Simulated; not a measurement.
Computed with DFT PBE, scalar-relativistic, plane waves, PAW. Settings: cutoff 420 eV, Γ-centred meshes spaced at most about 0.3 Å⁻¹, and about 0.25 Å⁻¹ or finer for metals (2π included), Gaussian smearing. No spin polarisation.

Each guess is relaxed in cell and atoms at zero pressure, on a coarse mesh first where it starts far from rest and then on a converged one. The steps can't lower the symmetry of the start, but it can rise. Energies are static (0 K, no zero-point motion).

Two unrelaxed guesses for SrTa2C2:

Guess 1.

```xyz
5
Lattice="3.8652 0.0000 0.0000 0.0000 3.8652 0.0000 0.0000 0.0000 5.9500" Properties=species:S:1:pos:R:3 pbc="T T T"
Sr    0.0000    0.0000    2.9750
Ta    0.0000    1.9326    0.6959
Ta    1.9326    0.0000    5.2542
C     0.0000    1.9326    3.1925
C     1.9326    0.0000    2.7575
```

Guess 2.

```xyz
5
Lattice="-1.9716 1.9716 4.9639 1.9716 -1.9716 4.9639 1.9716 1.9716 -4.9639" Properties=species:S:1:pos:R:3 pbc="T T T"
Sr    0.0000    0.0000    0.0000
Ta    0.0000    1.9716    2.4820
Ta    1.9716    0.0000    2.4820
C     0.0000    0.0000    3.5695
C     0.0000    0.0000    6.3584
```

Task: Which guess leads to the lower structure, and by how much?

Result: Guess 2 ends lower, by 0.81 eV/atom. Guess 1: P-4m2 at 17.8 Å³/atom → P-4m2 at 19.6 Å³/atom; Guess 2: I4/mmm at 15.4 Å³/atom → I4/mmm at 20.5 Å³/atom. Counting C atoms around Sr and Ta (those within 1.25 times the shortest such distance or 1.15 times the sum of covalent radii, 1.27 where that leaves under three; a plus sign parts nearer from farther groups; the shortest distance is added where it exceeds 1.18 times the sum of covalent radii), the end of guess 1 has Sr 4, Ta 1+4 and the end of guess 2 has Sr 10 from 3.5 Å, Ta 4. End of guess 1. Conventional cell: a = 3.745 Å, c = 6.976 Å. Sr is surrounded by 4 C at 2.68 Å and 4 Ta at 3.66 Å; Ta has 1 C at 1.92 Å, 4 Ta at 2.74 Å, 4 C at 2.92 Å and 2 Sr at 3.66 Å; C is surrounded by 1 Ta at 1.92 Å and 2 Sr at 2.68 Å. End of guess 2. Conventional cell: a = 4.167 Å, c = 11.797 Å. Sr is surrounded by 2 C at 3.51 Å, 8 Ta at 3.61 Å and 8 C at 3.80 Å; Ta has 4 C at 2.16 Å, 4 Ta at 2.95 Å and 4 Sr at 3.61 Å; C has 4 Ta at 2.16 Å, 4 C at 3.15 Å, 1 Sr at 3.51 Å and 4 Sr at 3.80 Å.

Ends held by symmetry can be saddle points. Even the lowest of the cells shown lies +0.06 eV/atom against the elements. These runs have no spin–orbit coupling, which can matter for Ta. Some candidate types were left out of the draw beforehand, so a known form may be missing.
